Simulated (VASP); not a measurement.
CoTe2:

```xyz
3
Lattice="3.8491 0.0000 0.0000 -1.9245 3.3334 0.0000 0.0000 0.0000 6.2093" Properties=species:S:1:pos:R:3 pbc="T T T"
Co    0.0000    0.0000    0.0000
Te    0.0000    2.2223    1.5648
Te    1.9245    1.1111    4.6446
```

Measurements of this composition are mostly on another form, of space group No. 58.

Base run:

- Program: VASP 6.6.1
- Functional: PBEsol
- Potentials or basis: VASP PAW PBE potentials, release 64 (Co, Te)
- Cutoff: 520 eV
- k mesh: 6 × 6 × 3
- Occupations: gaussian, width 0.05 eV
- Spin: no spin polarisation
- Hubbard terms: Co d U = 3 eV

Its results: pressure -12.0 GPa; largest force 1.700 eV/Å.

**Question.** The run is repeated on the same cell with these changes: spin from no spin polarisation to non-collinear spin, random start, spin-orbit coupling; further incar settings from ALGO = Normal; EDIFF = 1e-06; NBANDS = 18 to ALGO = Normal; EDIFF = 1e-06. What comes out?

**Answer.** Pressure -10.7 GPa; net moment 0.16 μB per cell; largest force 1.445 eV/Å.

Caveats: the PAW data sets were made with another functional, which shifts forces and pressure a little; this functional lacks dispersion, which binds the layers, so the pressure and a relaxed spacing across them are unreliable; the U is typed as a test and isn't derived for this compound; U without spin polarisation on a metal has little footing (some runs).

Wall-clock times with 3 atoms in the input: PBEsol+U single point, 35 s; PBEsol+U single point with spin-orbit coupling, 13 min. They ran on one MPI rank of Intel Xeon Platinum 8488C (Sapphire Rapids). Launch command of the longer: `mpirun -np 1 vasp_ncl > vasp.out`. This isn't a like-for-like benchmark. The hosts were shared, so the times are rough.
